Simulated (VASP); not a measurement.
Runs of VASP 6.6.1 on ThRu2. Symmetry: Fd-3m, No. 227, cubic system. Conventional cell: a = 7.890 Å, b = 7.890 Å, c = 7.890 Å, α = 90.00°, β = 90.00°, γ = 90.00°. Th (site symmetry -43m) is surrounded by 12 Ru at 3.27 Å and 4 Th at 3.42 Å. Ru (site symmetry -3m) has 6 Ru at 2.79 Å as nearest neighbours. The cell comes from a database or a generator and needn't be the stable form of this composition.

```tsv
cell	further INCAR settings	gap on the mesh (eV)	pressure (GPa)
Fd-3m, 20.47 Å³/atom	ALGO = Fast; EDIFF = 1e-07; NBANDS = 49	none	-18.1
Fd-3m, 18.47 Å³/atom	ALGO = Fast; EDIFF = 1e-06; NBANDS = 49	none	-3.8
Fd-3m, 19.44 Å³/atom	ALGO = Fast; EDIFF = 1e-06; NBANDS = 49	none	-11.8
Fd-3m, 18.07 Å³/atom	ALGO = Fast; EDIFF = 1e-06; NBANDS = 49	none	(a)
```

Alike in all rows: task single point; level PBEsol; potentials or basis VASP PAW PBE potentials, release 64 (Th, Ru_pv); no spin polarisation; k mesh 8 × 8 × 8; cutoff (eV) 520; smearing gaussian 0.05 eV.

Task: Estimate the missing entries.

Result: (a) 0.3.

Caveats: spin-orbit coupling is left out, which moves the levels of the heavy elements; the PAW data sets were made with another functional, which shifts forces and pressure a little (some runs); so large a pressure means that the cell lies far from this level's equilibrium, or that cutoff or potentials fall short (some runs); the potentials were made for another functional, which shifts forces and pressure (some runs).

A k mesh can miss the band edges, and the runs leave out spin-orbit coupling on Ru, Th.

A gap of «none» marks a metal or a gap under the smearing width.

Cost: 4 timed runs behind this (PBEsol single point; inputs of 6 atoms) took 4 to 8.3 min of wall time each, on one MPI rank of Intel Xeon 6975P-C (Granite Rapids). Launch command: `mpirun -np 1 vasp_std > vasp.out`. The hosts were shared with other jobs, which can slow a run.
